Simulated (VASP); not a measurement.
# TiSi (I4_1/amd) in VASP: notebook, part 2 of 2

VASP 6.6.1. The steps go on from the part before.

## 3. Relaxation of cell and atoms, PBE

This run uses another cell than the first one, of 14.96 Å³/atom, 1.005 times its volume.

File INCAR:

```
SYSTEM = TiSi
PREC = Accurate
ENCUT = 520
EDIFF = 1E-7
ISMEAR = 0
SIGMA = 0.1
LREAL = .FALSE.
LASPH = .TRUE.
NELM = 120
ALGO = Normal
ISIF = 3
LWAVE = .FALSE.
LCHARG = .FALSE.
GGA = PE
IBRION = 2
NSW = 60
EDIFFG = -0.005
POTIM = 0.3
KPAR = 8
```

File KPOINTS:

```
regular mesh
0
G
  12 12 12
  0 0 0
```

File POSCAR:

```
TiSi                                    
1.0
   -1.7836336867      1.7836336867      9.4068009644
    1.7836336867     -1.7836336867      9.4068009644
    1.7836336867      1.7836336867     -9.4068009644
  Ti              Si            
     4     4
Direct
     0.9469194652053951    0.4469194652053951    0.5000000000000000
     0.8030805347946049    0.8030805347946049    0.0000000000000000
     0.5530805347946049    0.0530805347946049    0.5000000000000000
     0.1969194652053951    0.1969194652053951    0.0000000000000000
     0.0829531383854658    0.5829531383854658    0.5000000000000000
     0.6670468616145342    0.6670468616145342    1.0000000000000000
     0.4170468616145341    0.9170468616145342    0.5000000000000000
     0.3329531383854659    0.3329531383854659    0.0000000000000000
```

Potentials or basis: VASP PAW PBE potentials, release 64 (Ti_sv, Si).

The run is started by

```bash
cat potpaw_PBE.64/Ti_sv/POTCAR potpaw_PBE.64/Si/POTCAR > POTCAR
mpirun -np 8 vasp_std > vasp.out
```

OUTCAR:

```text
SYSTEM = TiSi
   PREC = Accurate
   ENCUT = 520
   EDIFF = 1E-7
   ISMEAR = 0
   LREAL = .FALSE.
   LASPH = .TRUE.
   NELM = 120
   ISIF = 3
   GGA = PE
   IBRION = 2
   NSW = 60
   EDIFFG = -0.005
   POTIM = 0.3

 ion  position               nearest neighbor table
   1  0.947  0.447  0.500-   5 2.56   7 2.58   7 2.58   7 2.58   7 2.58   8 2.79   8 2.79
   2  0.803  0.803  0.000-   6 2.56   8 2.58   8 2.58   8 2.58   8 2.58   7 2.79   7 2.79
   3  0.553  0.053  0.500-   7 2.56   5 2.58   5 2.58   5 2.58   5 2.58   6 2.79   6 2.79
   4  0.197  0.197  0.000-   8 2.56   6 2.58   6 2.58   6 2.58   6 2.58   5 2.79   5 2.79
   5  0.083  0.583  0.500-   6 2.38   6 2.38   1 2.56   3 2.58   3 2.58   3 2.58   3 2.58   4 2.79
                             4 2.79
   6  0.667  0.667  0.000-   5 2.38   5 2.38   2 2.56   4 2.58   4 2.58   4 2.58   4 2.58   3 2.79
                             3 2.79
   7  0.417  0.917  0.500-   8 2.38   8 2.38   3 2.56   1 2.58   1 2.58   1 2.58   1 2.58   2 2.79
                             2 2.79
   8  0.333  0.333  0.000-   7 2.38   7 2.38   4 2.56   2 2.58   2 2.58   2 2.58   2 2.58   1 2.79
                             1 2.79

  LATTYP: Found a body centered tetragonal cell.
 ALAT       =     3.5672673734
[... 263 lines left out ...]
      4     -47.1386      2.00000
      5     -23.5290      2.00000
      6     -23.4701      2.00000
[... 973 lines left out ...]
     37      11.3501      0.00000
     38      11.4955      0.00000

 [... further k-points ...]

------------------------ aborting loop because EDIFF is reached ----------------------------------------

  FORCE on cell =-STRESS in cart. coord.  units (eV):
  Direction    XX          YY          ZZ          XY          YZ          ZX
  --------------------------------------------------------------------------------------
  -------------------------------------------------------------------------------------
  Total        0.0093312      0.0093312     -0.0122911      0.0000000      0.0000000      0.0000000
  in kB        0.1248847      0.1248847     -0.1644993      0.0000000      0.0000000      0.0000000
  external PRESSURE =       0.0284234 kB  Pullay stress =       0.0000000 kB

 VOLUME and BASIS-vectors are now :
 -----------------------------------------------------------------------------
  energy-cutoff  :      520.00
  volume of cell :      119.71
      direct lattice vectors                 reciprocal lattice vectors
    -1.783857946  1.783857946  9.404947660     0.000000000  0.280291377  0.053163507
     1.783857946 -1.783857946  9.404947660     0.280291377  0.000000000  0.053163507
     1.783857946  1.783857946 -9.404947660     0.280291377  0.280291377  0.000000000

 POSITION                                       TOTAL-FORCE (eV/Angst)
 -----------------------------------------------------------------------------------
      0.00000      1.78386      8.40647         0.000000     -0.000000     -0.002507
      0.00000      0.00000     15.10590        -0.000000      0.000000      0.002507
      0.00000      1.78386      0.99847         0.000000     -0.000000      0.002507
      0.00000      0.00000      3.70400        -0.000000      0.000000     -0.002507
      1.78386     -0.00000      1.56048        -0.000000      0.000000      0.002573
      1.78386      1.78386      3.14199         0.000000     -0.000000     -0.002573
      1.78386      0.00000      7.84447        -0.000000      0.000000     -0.002573
      1.78386      1.78386     -3.14199         0.000000     -0.000000      0.002573
 -----------------------------------------------------------------------------------
    total drift:                               -0.000000      0.000000      0.000000

  FREE ENERGIE OF THE ION-ELECTRON SYSTEM (eV)
  ---------------------------------------------------
  free  energy   TOTEN  =       -59.1201838897 eV

  energy  without entropy=      -59.1032524524  energy(sigma->0) =      -59.11171817

 reached required accuracy - stopping structural energy minimisation
```

CONTCAR:

```text
TiSi
   1.00000000000000
    -1.7838579459294841    1.7838579459294841    9.4049476601636268
     1.7838579459294841   -1.7838579459294841    9.4049476601636268
     1.7838579459294841    1.7838579459294841   -9.4049476601636268
  Ti              Si
     4     4
Direct
     0.9469176229328076    0.4469176229328076    0.5000000000000000
     0.8030823770671924    0.8030823770671924    0.0000000000000000
     0.5530823770671924    0.0530823770671924    0.5000000000000000
     0.1969176229328076    0.1969176229328076    0.0000000000000000
     0.0829606979829977    0.5829606979829977    0.5000000000000000
     0.6670393020170023    0.6670393020170023    1.0000000000000000
     0.4170393020170023    0.9170393020170023    0.5000000000000000
     0.3329606979829977    0.3329606979829977    1.0000000000000000

  0.00000000E+00  0.00000000E+00  0.00000000E+00
  0.00000000E+00  0.00000000E+00  0.00000000E+00
  0.00000000E+00  0.00000000E+00  0.00000000E+00
  0.00000000E+00  0.00000000E+00  0.00000000E+00
  0.00000000E+00  0.00000000E+00  0.00000000E+00
  0.00000000E+00  0.00000000E+00  0.00000000E+00
  0.00000000E+00  0.00000000E+00  0.00000000E+00
  0.00000000E+00  0.00000000E+00  0.00000000E+00
```

Run time: 8.6 min. Hardware: 8 MPI ranks of Intel Xeon 6975P-C (Granite Rapids), shared host; peak memory 1.2 GiB.

What came out:

- Free energy: -59.1202 eV
- Energy gained by relaxing: 0.0 meV/atom
- Ionic steps: 2
- Pressure after relaxing: 0.0 GPa
- Band gap on the k mesh: none (metal or under the smearing width)

Forces on the atoms (eV/Å):
```
Ti   0.000  0.000 -0.003
Ti   0.000  0.000  0.003
Ti   0.000  0.000  0.003
Ti   0.000  0.000 -0.003
Si   0.000  0.000  0.003
Si   0.000  0.000 -0.003
Si   0.000  0.000 -0.003
Si   0.000  0.000  0.003
```

Final structure:
```
Ti Si
1.0
    -1.78386    1.78386    9.40495
     1.78386   -1.78386    9.40495
     1.78386    1.78386   -9.40495
Ti Si
4 4
Cartesian
  0.0000 1.7839 8.4065
  0.0000 0.0000 15.1059
  0.0000 1.7839 0.9985
  0.0000 0.0000 3.7040
  1.7839 0.0000 1.5605
  1.7839 1.7839 3.1420
  1.7839 0.0000 7.8445
  1.7839 1.7839 -3.1420
```
